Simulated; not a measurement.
Structure: SrCaTe2 as one 4-atom ordering (R-3m) on the rocksalt lattice, at its r2SCAN minimum. It is trigonal, R-3m (No. 166); a = 4.626 Å, c = 22.677 Å in the conventional setting, 35.02 Å³ an atom. Sr has 6 Te at 3.33 Å; Ca has 6 Te at 3.22 Å; Te has 3 Ca at 3.22 Å and 3 Sr at 3.33 Å.

```
Sr Ca Te
1.0
     2.31296    1.33539    7.55898
    -2.31296    1.33539    7.55898
     0.00000   -2.67078    7.55898
Sr Ca Te
1 1 2
Cartesian
  2.3130 1.3354 7.5590
  0.0000 0.0000 11.3385
  0.0000 0.0000 5.5728
  0.0000 0.0000 17.1042
```

4 runs of a plane-wave code on this cell differ in the functional (and in the settings that go with it). Levels are in eV from each run's valence top; v1 is the last filled band, c1 the first empty one.

Run A, mean stress -0.1 GPa (compression positive):

| point | v5 | v3 | v1 | c1 | c2 | c3 |
| --- | --- | --- | --- | --- | --- | --- |
| Γ | -1.18 | -0.02 | 0.00 | 3.69 | 4.07 | 4.09 |
| T | -1.89 | -0.73 | -0.65 | 3.93 | 4.00 | 4.74 |
| H₂ | -2.59 | -1.84 | -1.14 | 3.99 | 4.24 | 5.42 |
| L | -2.71 | -1.44 | -0.97 | 3.64 | 3.72 | 5.60 |
| S₀ | -2.44 | -1.81 | -1.13 | 3.96 | 4.79 | 4.81 |
| F | -2.58 | -1.17 | -0.99 | 2.39 | 4.38 | 4.48 |

Run B, mean stress -0.1 GPa (compression positive):

| point | v5 | v3 | v1 | c1 | c2 | c3 |
| --- | --- | --- | --- | --- | --- | --- |
| Γ | -1.23 | -0.03 | 0.00 | 4.32 | 4.75 | 4.77 |
| T | -1.95 | -0.76 | -0.68 | 4.59 | 4.66 | 5.44 |
| H₂ | -2.67 | -1.91 | -1.18 | 4.66 | 4.92 | 6.12 |
| L | -2.80 | -1.49 | -1.01 | 4.31 | 4.39 | 6.30 |
| S₀ | -2.51 | -1.88 | -1.17 | 4.63 | 5.48 | 5.50 |
| F | -2.66 | -1.21 | -1.02 | 3.04 | 5.04 | 5.13 |

Run C, mean stress +0.2 GPa (compression positive):

| point | v5 | v3 | v1 | c1 | c2 | c3 |
| --- | --- | --- | --- | --- | --- | --- |
| Γ | -1.12 | -0.02 | 0.00 | 2.87 | 3.11 | 3.12 |
| T | -1.78 | -0.71 | -0.62 | 3.09 | 3.13 | 3.61 |
| H₂ | -2.37 | -1.69 | -1.06 | 3.11 | 3.35 | 4.25 |
| L | -2.48 | -1.33 | -0.91 | 2.82 | 2.84 | 4.41 |
| S₀ | -2.24 | -1.66 | -1.05 | 3.09 | 3.81 | 3.81 |
| F | -2.31 | -1.11 | -0.89 | 1.64 | 3.58 | 3.77 |

Run D, mean stress 0.0 GPa (compression positive):

| point | v5 | v3 | v1 | c1 | c2 | c3 |
| --- | --- | --- | --- | --- | --- | --- |
| Γ | -1.12 | -0.02 | 0.00 | 3.57 | 3.58 | 3.58 |
| T | -1.73 | -0.70 | -0.61 | 3.61 | 3.64 | 4.10 |
| H₂ | -2.38 | -1.70 | -1.07 | 3.59 | 3.83 | 4.78 |
| L | -2.49 | -1.34 | -0.91 | 3.28 | 3.29 | 4.98 |
| S₀ | -2.24 | -1.67 | -1.06 | 3.56 | 4.31 | 4.33 |
| F | -2.36 | -1.10 | -0.91 | 2.05 | 4.22 | 4.30 |

Q: Match the runs to PBE, r2SCAN, HSE06, PBE0.

A: A is HSE06, B is PBE0, C is PBE, D is r2SCAN. In order of the gap: PBE 1.64, r2SCAN 2.05, HSE06 2.39, PBE0 3.04 eV.

No spin polarisation. The prototype was imposed, so other structures may be more stable.

Spin-orbit coupling is left out, which matters wherever the heavy atoms make up the band edges.

The stress of a hybrid is loosely converged in these runs.

Wall times with 4 atoms in the input: PBE band structure, 2.6 s; r2SCAN single point, 4 s; PBE relaxation, 7.2 s; r2SCAN relaxation, 11 s; HSE06 single point, 81 s; PBE0 single point, 83 s. They ran on 2 threads of AMD EPYC 9R45 (Zen 5). Launch command: `dft run input.yaml --threads 2 --pin off --max-ram 2211MiB --backend cpu --events-out ev --progress --plain --runs-dir out`. The times give a sense of scale, and aren't a controlled comparison. The hosts were shared with other jobs. The program was a development build.
